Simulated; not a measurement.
# CrN (Pm-3m): equation of state

How stiff is CrN in PBE, and what volume does it want? The cell is scaled to several volumes.

Everything below comes from runs of the program. Logs are shortened: lines on timing, memory, paths and dates and some standing lists are left out, and cuts for length are marked.

## (1) The crystal as given

The structure is cubic, space group Pm-3m (No. 221). The conventional cell has a = 2.606 Å, b = 2.606 Å, c = 2.606 Å, α = 90.00°, β = 90.00°, γ = 90.00°. Cr (site symmetry m-3m) is surrounded by 8 N at 2.26 Å. Around N (site symmetry m-3m) lie 8 Cr at 2.26 Å.

The cell comes from a database or a generator and needn't be the stable form of this composition.

## (2) Single point, PBE, collinear spin, ferromagnetic start, 8.32 Å³/atom (volume scaled by 0.94)

The input, input.yaml:

```yaml
crystal:
  lattice:
    - [2.553269377, 0.0, 0.0]
    - [0.0, 2.553269377, 0.0]
    - [0.0, 0.0, 2.553269377]
  atoms:
    - { symbol: Cr, position: [0.0, 0.0, 0.0], spin: 3.0 }
    - { symbol: "N", position: [0.5, 0.5, 0.5] }
hamiltonian:
  xc: pbe
  pseudopotentials: { kind: paw }
magnetization:
  spin_polarized: true
kpoints:
  mp_grid: { grid: [10, 10, 10] }
scf:
  occupations: { method: fermi_dirac, width: 0.05 }
output:
  forces: true
  stress: true
  eigenvalues: true
```

Potentials or basis: built-in PAW.

The run is started by

```console
$ dft run input.yaml --threads 2 --pin off --max-ram 5632MiB --backend cpu --events-out ev --progress --plain --runs-dir out
```

The log of the run:

```text
Warning: RAYON_NUM_THREADS=2 ignored (pool sized by the plan → 2); use --threads N
Engine: dft, x86_64-unknown-linux-gnu
Pseudopotentials: kind: paw
Pseudopotential: Cr, paw, valence charge 14, recommended cutoff 420 eV (normal), Cr.paw
Pseudopotential: N, paw, valence charge 5, recommended cutoff 420 eV (normal), N.paw
Functional definition: PBE
  parameter kappa = 0.804
  parameter beta = 0.06672455060314922
  exchange = pbe_x(kappa = kappa, mu = beta*pi^2/3)
  correlation = pbe_c(beta = beta)
Crystal: 2 atoms, lattice volume = 16.645 Å³
Basis set: ecut = 420 eV, 341 PW (Γ), exchange–correlation on 36×36×36 points (8 copies of the dense FFT grid, shifted against one another)
Bands: 15, of which v1, the nominal top of the filled ones, is band 10 counted from 1 (9 counted from 0)
Symmetry: 48 space group operations
Space group: Pm-3m (ITA 221), of the structure as read, at distance tolerance 2.6e-5 Å
Magnetic group: BNS 221.92 (UNI 1594), of the structure as read, at distance tolerance 2.6e-5 Å
k-points: 56 of 1000
Non-local potential: Cr, projectors of the file, l = 0: 3, l = 1: 2, l = 2: 3, l = 3: 1
Non-local potential: N, projectors of the file, l = 0: 2, l = 1: 2, l = 2: 1
PAW form: soft (Blöchl's): semilocal exchange-correlation on the pseudo side does not see the compensation charge
PAW one-centre angular grid: Cr, 590 points (default); XC on 64 Gauss nodes
PAW one-centre angular grid: N, 110 points (default); XC on 64 Gauss nodes
Initial density: superposition of atomic densities (chi_scale 0.1, normalization cell, long waves kept (reshape's long-wave potential 0.00 eV rms))
Starting moments: Σ|m| = 3 μB on 1 of 2 sites
Initial wavefunctions: pseudopotential atomic-orbital guess
Functional: x = pbe(κ = 0.804, μ = 0.2195149727645171), c = pbe(β = 0.06672455060314922)
SCF iter   1: F=—  HF=-3762.723212 eV  |F-HF|=—  |Δ(HF+E_count)|=         —  Δρ=1.80e-1 (↑1.80e-1 ↓8.01e-2)  dr2=3.65e0  dr2_m=2.15e0  M=1.030 μB ∫|m|=1.210 μB  β_m=0.30  ethr=3.10e-3  ⟨swp⟩=3.3  Hψ=6895  notcnv=0
Mixer restart at iter 1: flushing history
preconditioner: auto → none  [metal: Δε(μ)=0.003 eV  Ē_g=11.797 eV  σ=0.050 eV  W_gap=0.01  n_scr=6 (ndim 8)  ℏωp=30.2 eV  f_vac=0.000  D(μ)=1.43/eV (n_scr^D=18)  sad-step TF]
SCF iter   2: F=—  HF=-3761.742327 eV  |F-HF|=—  |Δ(HF+E_count)|=   9.81e-1  Δρ=1.03e-1 (↑1.03e-1 ↓6.03e-2)  dr2=8.05e-1  dr2_m=9.11e-1  M=1.048 μB ∫|m|=1.280 μB  β_m=0.49  ethr=3.10e-3  ⟨swp⟩=2.4  Hψ=3646  notcnv=0  defer=62
SCF iter   3: F=—  HF=-3761.377112 eV  |F-HF|=—  |Δ(HF+E_count)|=   3.65e-1  Δρ=2.98e-2 (↑2.98e-2 ↓1.71e-2)  dr2=1.46e-1  dr2_m=6.29e-2  M=1.024 μB ∫|m|=1.309 μB  β_m=0.52  ethr=3.10e-3  ⟨swp⟩=2.0  Hψ=2762  notcnv=0  defer=61
SCF iter   4: F=—  HF=-3761.326447 eV  |F-HF|=—  |Δ(HF+E_count)|=         —  Δρ=7.50e-3 (↑7.50e-3 ↓2.63e-3)  dr2=7.29e-3  dr2_m=1.99e-3  M=1.012 μB ∫|m|=1.355 μB  β_m=0.52  ethr=7.66e-4  ⟨swp⟩=2.1  Hψ=2579  notcnv=0  defer=59
Mixer restart at iter 4: flushing history
SCF iter   5: F=—  HF=-3761.347864 eV  |F-HF|=—  |Δ(HF+E_count)|=   2.14e-2  Δρ=1.83e-3 (↑1.83e-3 ↓1.39e-3)  dr2=7.84e-5  dr2_m=3.61e-4  M=1.008 μB ∫|m|=1.350 μB  β_m=0.58  ethr=3.83e-5  ⟨swp⟩=2.5  Hψ=3819  notcnv=0  defer=56
SCF iter   6: F=—  HF=-3761.354447 eV  |F-HF|=—  |Δ(HF+E_count)|=   6.58e-3  Δρ=3.71e-3 (↑3.71e-3 ↓9.93e-4)  dr2=3.55e-3  dr2_m=3.21e-4  M=1.010 μB ∫|m|=1.364 μB  β_m=0.58  ethr=4.13e-7  ⟨swp⟩=2.0  Hψ=2992  notcnv=0  defer=56
SCF iter   7: F=—  HF=-3761.357791 eV  |F-HF|=—  |Δ(HF+E_count)|=   3.34e-3  Δρ=5.64e-4 (↑5.64e-4 ↓4.88e-4)  dr2=8.43e-5  dr2_m=1.06e-5  M=1.008 μB ∫|m|=1.364 μB  β_m=0.72  ethr=4.13e-7  ⟨swp⟩=2.8  Hψ=3488  notcnv=0  defer=56
SCF iter   8: F=—  HF=-3761.357755 eV  |F-HF|=—  |Δ(HF+E_count)|=   3.60e-5  Δρ=1.41e-4 (↑1.41e-4 ↓6.82e-5)  dr2=3.20e-6  dr2_m=7.13e-7  M=1.009 μB ∫|m|=1.365 μB  β_m=0.69  ethr=4.13e-7  ⟨swp⟩=2.2  Hψ=2296  notcnv=0  defer=55
SCF iter   9: F=—  HF=-3761.357755 eV  |F-HF|=—  |Δ(HF+E_count)|=   2.88e-7  Δρ=5.81e-5 (↑3.51e-5 ↓5.81e-5)  dr2=1.98e-7  dr2_m=2.77e-7  M=1.009 μB ∫|m|=1.365 μB  β_m=0.85  ethr=1.68e-8  ⟨swp⟩=2.1  Hψ=2321  notcnv=0  defer=55
SCF iter  10: F=—  HF=-3761.357755 eV  |F-HF|=—  |Δ(HF+E_count)|=   9.52e-8  Δρ=1.62e-5 (↑9.94e-6 ↓1.62e-5)  dr2=1.23e-8  dr2_m=2.34e-8  M=1.009 μB ∫|m|=1.366 μB  β_m=0.92  ethr=1.04e-9  ⟨swp⟩=1.9  Hψ=2398  notcnv=0  defer=55
SCF iter  11: F=-3761.357755 eV  HF=-3761.357755 eV  |F-HF|=1.07e-8  |Δ(HF+E_count)|=   5.84e-9  Δρ=4.10e-6 (↑3.72e-6 ↓4.10e-6)  dr2=1.22e-8  dr2_m=2.94e-11  M=1.009 μB ∫|m|=1.366 μB  ethr=6.48e-11  ⟨swp⟩=3.5  Hψ=5470  notcnv=0
SCF 1 converged in 11 iterations: F = -3761.357755 eV  dr2 = 1.22e-8
SCF converged after 11 iterations
Magnetization: 1.0089 μB (10.0044 up, 8.9956 down)
Absolute magnetization: 1.3657 μB (∫|ρ↑−ρ↓|, with the PAW one-centre terms)
Spin contamination: 0.0393 ħ² per cell (⟨S²⟩ above its minimum at these occupations)
Per-site moments (μB) at R_I (Å): [(1.0510831728142664, 0.9121184090645827), (-0.17380922562495593, 0.9121184090645827)]
Free energy (F): -3761.357755 eV
Harris-Foulkes:  -3761.357755 eV  (|F-HF|=1.07e-8)
Internal energy: -3761.346366 eV  (E = F + TS)
E sigma→0 (E₀):  -3761.352060 eV
Entropy (-TS):   -0.011388 eV (-5.694 meV/atom)
Fermi energy:    18.428030 eV
--- Per-component energies (eV) ---
  E_band       = -119.209261
  E_kinetic    = 472.110908
  E_local      = -1300.526233  (includes V_loc(G=0)·N_el)
  E_nonlocal   = 125.038072
  E_hartree    = 548.252917
  E_xc         = -199.604546
  E_vxc        = -254.454638  (∫ρ·V_xc dr)
  E_paw        = -1321.868134  (= ΣΔE_a)
  E_vpaw       = -257.886730  (= ΣTr[D̂ρ^β])
  E_aug_tail   = 0.000581  (compensation charges beyond the density's cutoff)
  E_ewald      = -2084.749930
  E_smearing   = -0.011388  (= −TS)
  E_closure    = -0.000000  (closes the sum)
  Σ components = -3761.357755   (vs F -3761.357755, Δ=0.00e0)
--- Forces (eV/Å), atoms counted from 1 ---
  atom   1  Cr    -0.00000000     0.00000000    -0.00000000
  atom   2  N      0.00000000     0.00000000     0.00000000
  max |Σ_I F_I| component: 2.04e-30 eV/Å
--- Stress (GPa, compression-positive) ---
      -14.235298       0.000000       0.000000
        0.000000     -14.235298       0.000000
        0.000000       0.000000     -14.235298
  P = ⅓ Tr σ = -14.2353 GPa (-142.353 kbar)
--- Band table (eV; the first three rows and the last of 112) ---
  k-point 0 ↑: bands = ["-54.4597", "-25.5546", "-25.5546", "-25.5546", "0.6767", "14.7511", "14.7511", "17.2682", "17.2682", "17.2682", "18.6604", "18.6604", "18.6604", "24.8188", "34.7971"]
  k-point 1 ↑: bands = ["-54.4537", "-25.6031", "-25.5502", "-25.5502", "0.8510", "14.4050", "14.8146", "16.7981", "16.7981", "17.1896", "18.6766", "19.1715", "19.1715", "25.2947", "34.6219"]
  k-point 2 ↑: bands = ["-54.4380", "-25.7289", "-25.5386", "-25.5386", "1.3454", "13.1882", "14.9855", "16.0624", "16.0624", "17.5648", "18.7192", "20.0246", "20.0246", "26.2716", "34.1288"]
  k-point 55 ↓: bands = ["-53.0333", "-24.6931", "-24.6931", "-24.6931", "5.7880", "11.0287", "11.0287", "11.0287", "20.9127", "20.9127", "22.7068", "22.7068", "22.7068", "26.7658", "26.7658"]
```

Wall time 3.5 s (2 threads of Intel Xeon at 2.50GHz (Skylake/Cascade Lake), shared host); peak memory 0.33 GiB.

What came out:

```yaml
Free_energy: -3761.3578 eV
Pressure: -14.2 GPa
Band_gap_on_the_k_mesh: none (metal or under the smearing width)
Net_moment: 1.01 μB per cell
Absolute_moment: 1.37 μB per cell
Site_moments: Cr +1.05; N -0.17 μB
```

Caveat: the pressure holds a Pulay correction of +0.6 GPa for the finite cutoff; a cell with one magnetic atom can't hold antiferromagnetic order, which such compounds often take.

## (3) Single point, PBE, collinear spin, ferromagnetic start, 8.50 Å³/atom (volume scaled by 0.96)

input.yaml, as its differences from that of step 2:

```diff
@@ -2,5 +2,5 @@
   lattice:
-    - [2.553269377, 0.0, 0.0]
-    - [0.0, 2.553269377, 0.0]
-    - [0.0, 0.0, 2.553269377]
+    - [2.5712507397, 0.0, 0.0]
+    - [0.0, 2.5712507397, 0.0]
+    - [0.0, 0.0, 2.5712507397]
   atoms:
```

Potentials or basis: built-in PAW.

The run is started by

```console
$ dft run input.yaml --threads 2 --pin off --max-ram 5632MiB --backend cpu --events-out ev --progress --plain --runs-dir out
```

Wall time 4 s (2 threads of Intel Xeon at 2.50GHz (Skylake/Cascade Lake), shared host); peak memory 0.33 GiB.

It converged, with:

- Free energy: -3761.3208 eV
- Pressure: -19.1 GPa
- Band gap on the k mesh: none (metal or under the smearing width)
- Net moment: 1.03 μB per cell
- Absolute moment: 1.41 μB per cell
- Site moments: Cr +1.08; N -0.19 μB

Caveat: the pressure holds a Pulay correction of +0.5 GPa for the finite cutoff; a cell with one magnetic atom can't hold antiferromagnetic order, which such compounds often take.

## (4) Single point, PBE, collinear spin, ferromagnetic start, 8.68 Å³/atom (volume scaled by 0.98)

input.yaml, as its differences from that of step 3:

```diff
@@ -2,5 +2,5 @@
   lattice:
-    - [2.5712507397, 0.0, 0.0]
-    - [0.0, 2.5712507397, 0.0]
-    - [0.0, 0.0, 2.5712507397]
+    - [2.5889840638, 0.0, 0.0]
+    - [0.0, 2.5889840638, 0.0]
+    - [0.0, 0.0, 2.5889840638]
   atoms:
@@ -21 +21,5 @@
   eigenvalues: true
+  write_density: true
+  write_potential: true
+  elf: true
+  volumetric_format: npy
```

The run is started by

```console
$ dft run input.yaml --threads 2 --pin off --max-ram 5632MiB --backend cpu --events-out ev --progress --plain --runs-dir out
```

It took 4.5 s on 2 threads of Intel Xeon at 2.50GHz (Skylake/Cascade Lake), shared host; peak memory 0.33 GiB.

It converged, with:

```yaml
Free_energy: -3761.2736 eV
Pressure: -23.4 GPa
Band_gap_on_the_k_mesh: none (metal or under the smearing width)
Net_moment: 1.05 μB per cell
Absolute_moment: 1.45 μB per cell
Site_moments: Cr +1.12; N -0.20 μB
```

Caveat: the pressure holds a Pulay correction of +0.5 GPa for the finite cutoff; a cell with one magnetic atom can't hold antiferromagnetic order, which such compounds often take.

## (5) Single point, PBE, collinear spin, ferromagnetic start, 8.85 Å³/atom

input.yaml, as its differences from that of step 4:

```diff
@@ -2,5 +2,5 @@
   lattice:
-    - [2.5889840638, 0.0, 0.0]
-    - [0.0, 2.5889840638, 0.0]
-    - [0.0, 0.0, 2.5889840638]
+    - [2.60647773, 0.0, 0.0]
+    - [0.0, 2.60647773, 0.0]
+    - [0.0, 0.0, 2.60647773]
   atoms:
@@ -21,5 +21 @@
   eigenvalues: true
-  write_density: true
-  write_potential: true
-  elf: true
-  volumetric_format: npy
```

The run is started by

```console
$ dft run input.yaml --threads 2 --pin off --max-ram 5632MiB --backend cpu --events-out ev --progress --plain --runs-dir out
```

Run time: 3.9 s. Hardware: 2 threads of Intel Xeon at 2.50GHz (Skylake/Cascade Lake), shared host; peak memory 0.33 GiB.

It converged, with:

* Free energy: -3761.2177 eV
* Pressure: -27.1 GPa
* Band gap on the k mesh: none (metal or under the smearing width)
* Net moment: 1.08 μB per cell
* Absolute moment: 1.50 μB per cell
* Site moments: Cr +1.15; N -0.21 μB

Caveat: the pressure holds a Pulay correction of +0.5 GPa for the finite cutoff; a cell with one magnetic atom can't hold antiferromagnetic order, which such compounds often take.

## (6) Single point, PBE, collinear spin, ferromagnetic start, 9.03 Å³/atom (volume scaled by 1.02)

input.yaml, as its differences from that of step 5:

```diff
@@ -2,5 +2,5 @@
   lattice:
-    - [2.60647773, 0.0, 0.0]
-    - [0.0, 2.60647773, 0.0]
-    - [0.0, 0.0, 2.60647773]
+    - [2.623739675, 0.0, 0.0]
+    - [0.0, 2.623739675, 0.0]
+    - [0.0, 0.0, 2.623739675]
   atoms:
@@ -21 +21,5 @@
   eigenvalues: true
+  write_density: true
+  write_potential: true
+  elf: true
+  volumetric_format: npy
```

Potentials or basis: built-in PAW.

The run is started by

```console
$ dft run input.yaml --threads 2 --pin off --max-ram 5632MiB --backend cpu --events-out ev --progress --plain --runs-dir out
```

Wall time 5 s (2 threads of Intel Xeon at 2.50GHz (Skylake/Cascade Lake), shared host); peak memory 0.33 GiB.

It converged, with:

```yaml
Free_energy: -3761.1540 eV
Pressure: -30.4 GPa
Band_gap_on_the_k_mesh: none (metal or under the smearing width)
Net_moment: 1.11 μB per cell
Absolute_moment: 1.55 μB per cell
Site_moments: Cr +1.19; N -0.21 μB
```

Caveat: the pressure holds a Pulay correction of +0.5 GPa for the finite cutoff; a cell with one magnetic atom can't hold antiferromagnetic order, which such compounds often take.

## (7) Single point, PBE, collinear spin, ferromagnetic start, 9.21 Å³/atom (volume scaled by 1.04)

input.yaml, as its differences from that of step 6:

```diff
@@ -2,5 +2,5 @@
   lattice:
-    - [2.623739675, 0.0, 0.0]
-    - [0.0, 2.623739675, 0.0]
-    - [0.0, 0.0, 2.623739675]
+    - [2.640777423, 0.0, 0.0]
+    - [0.0, 2.640777423, 0.0]
+    - [0.0, 0.0, 2.640777423]
   atoms:
@@ -21,5 +21 @@
   eigenvalues: true
-  write_density: true
-  write_potential: true
-  elf: true
-  volumetric_format: npy
```

The run is started by

```console
$ dft run input.yaml --threads 2 --pin off --max-ram 5632MiB --backend cpu --events-out ev --progress --plain --runs-dir out
```

It took 4.2 s on 2 threads of Intel Xeon at 2.50GHz (Skylake/Cascade Lake), shared host; peak memory 0.33 GiB.

Results (log left out):

```yaml
Free_energy: -3761.0835 eV
Pressure: -33.3 GPa
Band_gap_on_the_k_mesh: none (metal or under the smearing width)
Net_moment: 1.13 μB per cell
Absolute_moment: 1.59 μB per cell
Site_moments: Cr +1.22; N -0.22 μB
```

Caveat: the pressure holds a Pulay correction of +0.5 GPa for the finite cutoff; a cell with one magnetic atom can't hold antiferromagnetic order, which such compounds often take.

## (8) Single point, PBE, collinear spin, ferromagnetic start, 9.39 Å³/atom (volume scaled by 1.06)

input.yaml, as its differences from that of step 7:

```diff
@@ -2,5 +2,5 @@
   lattice:
-    - [2.640777423, 0.0, 0.0]
-    - [0.0, 2.640777423, 0.0]
-    - [0.0, 0.0, 2.640777423]
+    - [2.6575981149, 0.0, 0.0]
+    - [0.0, 2.6575981149, 0.0]
+    - [0.0, 0.0, 2.6575981149]
   atoms:
```

The run is started by

```console
$ dft run input.yaml --threads 2 --pin off --max-ram 5632MiB --backend cpu --events-out ev --progress --plain --runs-dir out
```

Wall time 4.3 s (2 threads of Intel Xeon at 2.50GHz (Skylake/Cascade Lake), shared host); peak memory 0.33 GiB.

The run converged. Its results:

| Quantity | Value |
| --- | --- |
| Free energy | -3761.0069 eV |
| Pressure | -35.9 GPa |
| Band gap on the k mesh | none (metal or under the smearing width) |
| Net moment | 1.15 μB per cell |
| Absolute moment | 1.63 μB per cell |
| Site moments | Cr +1.25; N -0.24 μB |

Caveat: the pressure holds a Pulay correction of +0.5 GPa for the finite cutoff; a cell with one magnetic atom can't hold antiferromagnetic order, which such compounds often take.

## (9) Equation of state, PBE, collinear spin, ferromagnetic start

Potentials or basis: built-in PAW.

No new run: the results of the series are fitted here.

What came out:

```
Equilibrium volume : 7.91 Å³/atom (rough: see the caveat)
Bulk modulus       : 313 GPa (rough)
```

Energy against volume, from the lowest point:
```
volume (Å³/atom)  energy (meV/atom)
           8.323               0.00
           8.500              18.48
           8.677              42.06
           8.854              70.01
           9.031             101.90
           9.208             137.13
           9.385             175.41
```

Caveat: the minimum lies near or beyond the end of the volumes run.
